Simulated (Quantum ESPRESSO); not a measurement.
# NbW (Fm-3m) in Quantum ESPRESSO: notebook

The runs below take NbW through phonons, with PBE.

Program: Quantum ESPRESSO 7.5. These are calculated values, not measurements. Logs are shortened: lines on timing, memory, paths and dates and some standing lists are left out, and cuts for length are marked.

### Step 1. The crystal as given

Symmetry: Fm-3m, No. 225, cubic system. Conventional cell: a = 5.347 Å, b = 5.347 Å, c = 5.347 Å, α = 90.00°, β = 90.00°, γ = 90.00°. Around Nb (site symmetry m-3m) lie 6 W at 2.67 Å. W (site symmetry m-3m) has 6 Nb at 2.67 Å as nearest neighbours.

The cell was built by a generator and needn't be a form met in nature.

### Step 2. Phonons, PBE

pw.in

```
&CONTROL
  calculation = 'scf'
  prefix = 'pwscf'
  outdir = './tmp'
  pseudo_dir = './pseudo'
  tprnfor = .true.
  tstress = .true.
  disk_io = 'low'
/
&SYSTEM
  ibrav = 0
  nat = 2
  ntyp = 2
  ecutwfc = 56
  ecutrho = 448
  nbnd = 21
  occupations = 'smearing'
  smearing = 'mv'
  degauss = 0.01469973
/
&ELECTRONS
  conv_thr = 4d-10
  electron_maxstep = 120
  mixing_beta = 0.5
/
ATOMIC_SPECIES
Nb    92.9064 nb_pbe_v1.uspp.F.UPF
W    183.8400 w_pbe_v1.2.uspp.F.UPF
CELL_PARAMETERS angstrom
   0.0000000000    2.6732835600    2.6732835600
   2.6732835600    0.0000000000    2.6732835600
   2.6732835600    2.6732835600    0.0000000000
ATOMIC_POSITIONS crystal
Nb     0.0000000000    0.0000000000    0.0000000000
W      0.5000000000    0.5000000000    0.5000000000
K_POINTS automatic
6 6 6 0 0 0
```

scf2.in

```
&CONTROL
  calculation = 'scf'
  prefix = 'pwscf'
  outdir = './tmp'
  pseudo_dir = './pseudo'
  tprnfor = .true.
  tstress = .true.
  disk_io = 'low'
/
&SYSTEM
  ibrav = 0
  nat = 2
  ntyp = 2
  ecutwfc = 56
  ecutrho = 448
  nbnd = 21
  occupations = 'smearing'
  smearing = 'mv'
  degauss = 0.01469973
/
&ELECTRONS
  conv_thr = 1d-13
  electron_maxstep = 120
  mixing_beta = 0.5
  startingpot = 'file'
  startingwfc = 'file'
/
ATOMIC_SPECIES
Nb    92.9064 nb_pbe_v1.uspp.F.UPF
W    183.8400 w_pbe_v1.2.uspp.F.UPF
CELL_PARAMETERS angstrom
   0.0000000000    2.6732835600    2.6732835600
   2.6732835600    0.0000000000    2.6732835600
   2.6732835600    2.6732835600    0.0000000000
ATOMIC_POSITIONS crystal
Nb     0.0000000000    0.0000000000    0.0000000000
W      0.5000000000    0.5000000000    0.5000000000
K_POINTS automatic
6 6 6 0 0 0
```

ph.in

```
phonons of NbW
&INPUTPH
  prefix = 'pwscf'
  outdir = './tmp'
  tr2_ph = 1d-18
  fildyn = 'dyn'
  niter_ph = 90
  alpha_mix(1) = 0.4
/
0.0000000000 0.0000000000 0.0000000000
```

dynmat.in

```
&INPUT
  fildyn = 'dyn'
  asr = 'crystal'
  filout = 'dynmat.disp'
  fileig = 'dynmat.eig'
/
```

Potentials or basis: GBRV 1.5 PBE.

Command:

```sh
$ OMP_NUM_THREADS=1 pw.x -in pw.in > pw.out
$ OMP_NUM_THREADS=1 pw.x -in scf2.in > scf2.out
$ OMP_NUM_THREADS=1 ph.x -in ph.in > ph.out
$ OMP_NUM_THREADS=1 dynmat.x -in dynmat.in > dynmat.out
```

pw.out:

```text
This program is part of the open-source Quantum ESPRESSO suite
     for quantum simulation of materials; please cite
[... 9 lines left out ...]
     --------------------
     sticks:   dense  smooth     PW     G-vecs:    dense   smooth      PW
     Sum        1573     793    241                41151    14553    2445

     Using Slab Decomposition

     bravais-lattice index     =            0
     lattice parameter (alat)  =       7.1443  a.u.
     unit-cell volume          =     257.8468 (a.u.)^3
     number of atoms/cell      =            2
     number of atomic types    =            2
     number of electrons       =        27.00
     number of Kohn-Sham states=           21
     kinetic-energy cutoff     =      56.0000  Ry
     charge density cutoff     =     448.0000  Ry
     scf convergence threshold =      4.0E-10
     mixing beta               =       0.5000
     number of iterations used =            8  plain     mixing
     Exchange-correlation= SLA  PW   PBE  PBE
                           (   1   4   3   4   0   0   0)

     celldm(1)=   7.144287  celldm(2)=   0.000000  celldm(3)=   0.000000
     celldm(4)=   0.000000  celldm(5)=   0.000000  celldm(6)=   0.000000

     crystal axes: (cart. coord. in units of alat)
               a(1) = (   0.000000   0.707107   0.707107 )
               a(2) = (   0.707107   0.000000   0.707107 )
               a(3) = (   0.707107   0.707107   0.000000 )

     reciprocal axes: (cart. coord. in units 2 pi/alat)
               b(1) = ( -0.707107  0.707107  0.707107 )
               b(2) = (  0.707107 -0.707107  0.707107 )
               b(3) = (  0.707107  0.707107 -0.707107 )

     PseudoPot. # 1 for Nb read from file:
     nb_pbe_v1.uspp.F.UPF
     Pseudo is Ultrasoft + core correction, Zval = 13.0
     Generated by new atomic code, or converted to UPF format
     Using radial grid of  887 points,  6 beta functions with:
                l(1) =   0
                l(2) =   0
                l(3) =   1
                l(4) =   1
                l(5) =   2
                l(6) =   2
     Q(r) pseudized with  6 coefficients,  rinner =    1.000   1.000   1.000
                                                       1.000   1.000

     PseudoPot. # 2 for W  read from file:
     w_pbe_v1.2.uspp.F.UPF
     Pseudo is Ultrasoft + core correction, Zval = 14.0
     Generated by new atomic code, or converted to UPF format
     Using radial grid of  923 points,  8 beta functions with:
                l(1) =   0
                l(2) =   0
                l(3) =   0
                l(4) =   1
                l(5) =   1
                l(6) =   2
                l(7) =   2
                l(8) =   3
     Q(r) pseudized with  6 coefficients,  rinner =    1.350   1.350   1.350
                                                       1.350   1.350   1.350
                                                       1.350

     atomic species   valence    mass     pseudopotential
     Nb               13.00    92.90640     Nb( 1.00)
     W                14.00   183.84000     W ( 1.00)

     48 Sym. Ops., with inversion, found

   Cartesian axes

     site n.     atom                  positions (alat units)
         1        Nb     tau(   1) = (   0.0000000   0.0000000   0.0000000  )
         2        W      tau(   2) = (   0.7071068   0.7071068   0.7071068  )

     number of k points=    16  Marzari-Vanderbilt smearing, width (Ry)=  0.0147
                       cart. coord. in units 2pi/alat
        k(    1) = (   0.0000000   0.0000000   0.0000000), wk =   0.0092593
        k(    2) = (   0.1178511   0.1178511  -0.1178511), wk =   0.0740741
        k(    3) = (   0.2357023   0.2357023  -0.2357023), wk =   0.0740741
        k(    4) = (  -0.3535534  -0.3535534   0.3535534), wk =   0.0370370
        k(    5) = (   0.2357023   0.0000000  -0.0000000), wk =   0.0555556
        k(    6) = (   0.3535534   0.1178511  -0.1178511), wk =   0.2222222
[... 8 lines left out ...]
        k(   15) = (  -0.1178511  -0.3535534   0.5892557), wk =   0.2222222
        k(   16) = (  -0.7071068   0.2357023   0.0000000), wk =   0.1111111

     Dense  grid:    41151 G-vectors     FFT dimensions: (  50,  50,  50)

     Smooth grid:    14553 G-vectors     FFT dimensions: (  36,  36,  36)

     Initial potential from superposition of free atoms

     starting charge      26.8969, renormalised to      27.0000

     negative rho (up, down):  6.179E-02 0.000E+00
     Starting wfcs are   26 randomized atomic wfcs

     Self-consistent Calculation

     iteration #  1     ecut=    56.00 Ry     beta= 0.50
     Davidson diagonalization with overlap
     ethr =  1.00E-02,  avg # of iterations =  2.4

     negative rho (up, down):  6.408E-02 0.000E+00

     total energy              =    -276.76243568 Ry
     estimated scf accuracy    <       0.33415773 Ry

     iteration #  2     ecut=    56.00 Ry     beta= 0.50
     Davidson diagonalization with overlap
     ethr =  1.24E-03,  avg # of iterations =  2.7

     negative rho (up, down):  6.383E-02 0.000E+00

     total energy              =    -276.76708746 Ry
     estimated scf accuracy    <       0.88182989 Ry

     iteration #  3     ecut=    56.00 Ry     beta= 0.50
     Davidson diagonalization with overlap
     ethr =  1.24E-03,  avg # of iterations =  2.0

     negative rho (up, down):  6.542E-02 0.000E+00

     total energy              =    -276.89794865 Ry
     estimated scf accuracy    <       0.01380850 Ry

     iteration #  4     ecut=    56.00 Ry     beta= 0.50
     Davidson diagonalization with overlap
     ethr =  5.11E-05,  avg # of iterations =  3.1

     negative rho (up, down):  6.597E-02 0.000E+00

     total energy              =    -276.89989984 Ry
     estimated scf accuracy    <       0.00046984 Ry

     iteration #  5     ecut=    56.00 Ry     beta= 0.50
     Davidson diagonalization with overlap
     ethr =  1.74E-06,  avg # of iterations =  4.1

     negative rho (up, down):  6.594E-02 0.000E+00

     total energy              =    -276.89996339 Ry
     estimated scf accuracy    <       0.00007105 Ry

     iteration #  6     ecut=    56.00 Ry     beta= 0.50
     Davidson diagonalization with overlap
     ethr =  2.63E-07,  avg # of iterations =  2.0

     negative rho (up, down):  6.582E-02 0.000E+00

     total energy              =    -276.89998028 Ry
     estimated scf accuracy    <       0.00000947 Ry

     iteration #  7     ecut=    56.00 Ry     beta= 0.50
     Davidson diagonalization with overlap
     ethr =  3.51E-08,  avg # of iterations =  2.0

     negative rho (up, down):  6.572E-02 0.000E+00

     total energy              =    -276.89998209 Ry
     estimated scf accuracy    <       0.00000008 Ry

     iteration #  8     ecut=    56.00 Ry     beta= 0.50
     Davidson diagonalization with overlap
     ethr =  2.99E-10,  avg # of iterations =  3.8

     negative rho (up, down):  6.572E-02 0.000E+00

     total energy              =    -276.89998205 Ry
     estimated scf accuracy    <       0.00000018 Ry

     iteration #  9     ecut=    56.00 Ry     beta= 0.50
     Davidson diagonalization with overlap
     ethr =  2.99E-10,  avg # of iterations =  2.1

     negative rho (up, down):  6.571E-02 0.000E+00

     total energy              =    -276.89998208 Ry
     estimated scf accuracy    <          6.2E-10 Ry

     iteration # 10     ecut=    56.00 Ry     beta= 0.50
     Davidson diagonalization with overlap
     ethr =  2.30E-12,  avg # of iterations =  3.7

     negative rho (up, down):  6.571E-02 0.000E+00

     total energy              =    -276.89998208 Ry
     estimated scf accuracy    <          2.6E-09 Ry

     iteration # 11     ecut=    56.00 Ry     beta= 0.50
     Davidson diagonalization with overlap
     ethr =  2.30E-12,  avg # of iterations =  2.6

     negative rho (up, down):  6.571E-02 0.000E+00

     End of self-consistent calculation

          k = 0.0000 0.0000 0.0000 (  1837 PWs)   bands (ev):

   -56.2254 -37.0845 -20.4833 -20.4833 -20.4833 -13.1323 -13.1323 -13.1323
    10.4519  13.9683  13.9683  14.3432  14.3432  14.3432  22.4496  22.4496
    22.4496  24.8930  25.1027  25.1027  29.2791

          k = 0.1179 0.1179-0.1179 (  1844 PWs)   bands (ev):

   -56.2248 -37.0842 -20.4872 -20.4813 -20.4813 -13.1770 -13.1540 -13.1540
    11.0872  14.3312  14.3944  14.3944  14.7618  14.7618  21.6340  21.8535
    21.8535  23.2553  23.2553  25.9504  26.9197

          k = 0.2357 0.2357-0.2357 (  1853 PWs)   bands (ev):

   -56.2236 -37.0834 -20.4949 -20.4772 -20.4772 -13.2649 -13.1971 -13.1971
    12.7330  14.4502  15.5995  15.5995  15.9277  15.9277  20.0260  20.2079
    20.2079  20.5749  20.5749  22.9450  28.7499

          k =-0.3536-0.3536 0.3536 (  1850 PWs)   bands (ev):

   -56.2230 -37.0831 -20.4988 -20.4752 -20.4752 -13.3081 -13.2186 -13.2186
    14.0407  14.5265  16.8453  16.8453  17.1531  17.1531  18.4539  18.4539
    19.0834  19.0834  19.2690  20.8044  30.7114

          k = 0.2357 0.0000-0.0000 (  1832 PWs)   bands (ev):

   -56.2246 -37.0836 -20.4929 -20.4929 -20.4747 -13.2144 -13.1375 -13.1375
    11.2229  13.8547  14.1795  14.8762  15.1602  15.1602  21.2857  21.3064
    21.3064  22.5368  25.0384  26.3172  28.1815

          k = 0.3536 0.1179-0.1179 (  1831 PWs)   bands (ev):

   -56.2236 -37.0822 -20.5017 -20.4958 -20.4843 -13.2542 -13.1703 -13.1610
    12.3860  13.7617  14.7737  15.9858  16.1162  16.3086  18.8876  20.0397
    20.1393  21.9987  22.9110  24.9234  28.2362

          k =-0.2357-0.4714 0.4714 (  1815 PWs)   bands (ev):

   -56.2229 -37.0814 -20.5119 -20.4937 -20.4871 -13.2703 -13.2053 -13.2008
    13.9366  14.2658  16.0606  16.1741  16.5893  17.7341  18.0732  18.3660
    20.2725  20.3043  20.4959  21.6033  28.5889

          k =-0.1179-0.3536 0.3536 (  1822 PWs)   bands (ev):

   -56.2231 -37.0819 -20.5162 -20.4900 -20.4755 -13.2812 -13.2173 -13.1736
    13.4558  14.4959  15.4868  16.3012  16.9280  17.0749  18.2798  18.5558
    19.8543  20.3156  20.5072  23.3727  28.5634

          k = 0.0000-0.2357 0.2357 (  1841 PWs)   bands (ev):

   -56.2240 -37.0833 -20.5033 -20.4843 -20.4726 -13.2393 -13.1939 -13.1435
    11.9794  14.2191  14.7382  15.1854  15.4107  15.8638  20.0033  20.6286
    21.2460  21.6308  21.8644  26.7661  27.8192

          k = 0.4714 0.0000-0.0000 (  1832 PWs)   bands (ev):

   -56.2231 -37.0795 -20.5214 -20.5125 -20.5125 -13.2349 -13.1452 -13.1452
    12.7516  13.0637  14.6415  16.8396  17.1766  17.3869  17.3869  19.6452
    19.6452  22.7190  24.9124  25.3335  25.3335

          k =-0.1179-0.5893 0.5893 (  1823 PWs)   bands (ev):

   -56.2225 -37.0779 -20.5532 -20.5146 -20.5108 -13.1992 -13.1745 -13.1654
    13.1807  13.8341  15.2150  15.8055  16.5463  18.4541  18.8301  19.1164
    20.2387  21.9365  22.1659  22.6444  26.7999

          k =-0.0000-0.4714 0.4714 (  1798 PWs)   bands (ev):

   -56.2225 -37.0791 -20.5497 -20.5043 -20.4923 -13.2458 -13.2014 -13.1650
    13.8183  14.8897  15.1750  15.7597  16.4412  17.3326  19.1426  19.6818
    19.9703  20.2814  20.8300  22.6425  27.0051

          k =-0.7071 0.0000 0.0000 (  1772 PWs)   bands (ev):

   -56.2224 -37.0762 -20.5760 -20.5225 -20.5225 -13.1752 -13.1478 -13.1478
    12.7298  13.6445  14.8968  15.6299  17.4563  18.7964  18.7964  19.7862
    19.7862  22.8063  22.8063  22.8135  24.8508

          k =-0.2357-0.4714 0.7071 (  1835 PWs)   bands (ev):

   -56.2229 -37.0802 -20.5247 -20.5147 -20.4854 -13.2486 -13.2019 -13.1527
    13.3963  13.7671  15.2775  16.5787  16.6035  17.1573  18.1122  19.3828
    19.7862  20.9613  21.7133  24.5217  26.8568

          k =-0.1179-0.3536 0.5893 (  1816 PWs)   bands (ev):

   -56.2225 -37.0791 -20.5351 -20.5307 -20.4805 -13.2506 -13.1844 -13.1771
    14.1684  14.4095  15.0696  15.4654  17.3787  17.7807  18.2921  18.7708
    20.6177  20.6526  21.4509  21.7685  27.0258

          k =-0.7071 0.2357 0.0000 (  1810 PWs)   bands (ev):

   -56.2224 -37.0774 -20.5624 -20.5357 -20.4910 -13.2180 -13.1697 -13.1560
    13.4827  14.2830  15.2973  15.4807  15.9903  18.8951  19.6153  19.6619
    20.1495  20.6795  21.7612  22.1699  26.1621

     the Fermi energy is    17.3690 ev

!    total energy              =    -276.89998208 Ry
     estimated scf accuracy    <          3.0E-12 Ry
     smearing contrib. (-TS)   =       0.00027366 Ry
     internal energy E=F+TS    =    -276.90025574 Ry

     The total energy is F=E-TS. E is the sum of the following terms:
     one-electron contribution =     -50.04701891 Ry
     hartree contribution      =      37.65422524 Ry
     xc contribution           =     -59.61532750 Ry
     ewald contribution        =    -204.89213458 Ry

     convergence has been achieved in  11 iterations

     negative rho (up, down):  6.571E-02 0.000E+00

     Forces acting on atoms (cartesian axes, Ry/au):

     atom    1 type  1   force =    -0.00000000    0.00000000   -0.00000000
     atom    2 type  2   force =    -0.00000000   -0.00000000    0.00000000

     Total force =     0.000000     Total SCF correction =     0.000000

     Computing stress (Cartesian axis) and pressure

     negative rho (up, down):  6.571E-02 0.000E+00
          total   stress  (Ry/bohr**3)                   (kbar)     P=        9.83
   0.00006685  -0.00000000  -0.00000000            9.83       -0.00       -0.00
  -0.00000000   0.00006685  -0.00000000           -0.00        9.83       -0.00
  -0.00000000  -0.00000000   0.00006685           -0.00       -0.00        9.83

=------------------------------------------------------------------------------=
   JOB DONE.
=------------------------------------------------------------------------------=
```

Run time: 2.6 min. Hardware: 1 thread of Intel Xeon 6975P-C (Granite Rapids), shared host; peak memory 0.32 GiB.

Results:

```yaml
Free_energy: -3767.4162 eV
Pressure_after_relaxing: 1.0 GPa
Band_gap_on_the_k_mesh: none (metal or under the smearing width)
Highest_phonon_frequency_at_Γ: 265 cm⁻¹
```

Phonon frequencies in cm⁻¹ (negative: imaginary):
```csv
q point,frequencies
"(0.000, 0.000, 0.000)",-2 -2 -2 265 265 265
```

Optical modes at Γ, degenerate ones joined:
| cm⁻¹ | components | symmetry | active in |
| --- | --- | --- | --- |
| 265 | 3 | T1u | IR |

Caveat: the k mesh is coarse; the mesh is thin for the phonons of a metal.

(Continued in part 2 of 2.)
